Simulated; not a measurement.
Polymorphs and borrowed structures of NaCuI2

NaCuI2 was placed in 7 structures, borrowed from other compounds or built from prototypes, and relaxed with PBEsol and then r2SCAN+rVV10, symmetry kept. Energies are static, from a final single point; gaps are the least over its mesh and special points. Computed values alone, no measurements; non-magnetic cells, some hypothetical.

| start | ends in | volume (Å³/atom) | energy, r2SCAN+rVV10 (meV/atom) | gap, r2SCAN+rVV10 (eV) | shaken (PBEsol) |
| --- | --- | --- | --- | --- | --- |
| MgZrN2 type (No. 141) | I4_1/amd | 28.35 | 53 | 2.03 | falls 73 meV |
| GaCuS2 type (No. 122) | I-42d | 33.47 | 0 | 2.19 | returns (16 atoms) |
| CaCeN2 type (No. 123) | P4/mmm | 26.98 | 105 | 0.12 | falls 147 meV |
| LiGaO2 type (No. 166) | R-3m | 27.30 | 62 | 1.87 | falls 102 meV |
| LiScO2 type (No. 141) | I4_1/amd | 28.35 | 53 | 2.03 | falls 79 meV |
| AlCuO2 type (No. 166) | R-3m | 38.12 | 85 | 2.97 | returns (16 atoms) |
| InAgSe2 type (No. 160) | R3m | 33.18 | 35 | 1.75 | falls 28 meV |

Energies count from the lowest cell; the last column tells what a randomly displaced small cell does when relaxed without symmetry, which tests only the distortions that fit it.

Of the symmetric cells the lowest is the one started from GaCuS2 type (No. 122), which ends in I-42d (No. 122), 35 meV an atom below the next (InAgSe2 type (No. 160)). With PBEsol some shaken cells land within 15 meV an atom of the lowest symmetric one. Other structures, not tried here, could lie lower.

The start from LiScO2 type (No. 141) relaxes into the same structure as MgZrN2 type (No. 141). The falls are PBEsol's, in meV an atom on the shaken cell's own mesh; a cell that falls isn't a minimum, and its place in the table may change once it distorts.

The cells in order of energy (the first three):
- GaCuS2 type (No. 122): I-42d, 33.47 Å³ an atom. Around Na lie 4 I at 3.05 Å; around Cu lie 4 I at 2.61 Å; around I lie 2 Cu at 2.61 Å and 2 Na at 3.05 Å.
- InAgSe2 type (No. 160): R3m, 33.18 Å³ an atom. Na is surrounded by 4 I at 2.96–3.02 Å; Cu is surrounded by 4 I at 2.61–2.65 Å; I is surrounded by 1 Cu at 2.61 Å and 3 Na at 2.96 Å; I is surrounded by 3 Cu at 2.65 Å and 1 Na at 3.02 Å.
- MgZrN2 type (No. 141): I4_1/amd, 28.35 Å³ an atom. Na is surrounded by 6 I at 3.13–3.16 Å; Cu is surrounded by 2 I at 2.60 Å; I is surrounded by 1 Cu at 2.60 Å and 3 Na at 3.13–3.16 Å.

The lowest symmetric cell:
```
Na Cu I
1.0
    -3.42377    3.42377    5.71121
     3.42377   -3.42377    5.71121
     3.42377    3.42377   -5.71121
Na Cu I
2 2 4
Cartesian
  0.0000 0.0000 5.7112
  3.4238 0.0000 2.8556
  0.0000 3.4238 2.8556
  0.0000 0.0000 0.0000
  2.0750 1.7119 7.1390
  5.1357 1.3488 -1.4278
  1.3488 1.7119 1.4278
  -1.7119 2.0750 4.2834
```

Spin-orbit coupling is left out, which matters wherever the heavy atoms make up the band edges.

Wall times: r2SCAN+rVV10 single point (7 runs, 4 to 8 atoms), 15 to 71 s each on 2 threads; PBEsol relaxation (14 runs, 4 to 16 atoms), 12 s to 13 min each on 2 threads, plus one NVIDIA H100 GPU for 7 of the runs; r2SCAN+rVV10 relaxation (7 runs, 4 to 8 atoms), 38 s to 5.9 min each on 2 threads. They ran on 2 threads of AMD EPYC 7R13 (Zen 3), plus one NVIDIA H100 GPU for 7 of the runs. Each time covers all that its run computed. The hosts were shared with other jobs. The program was a development build.
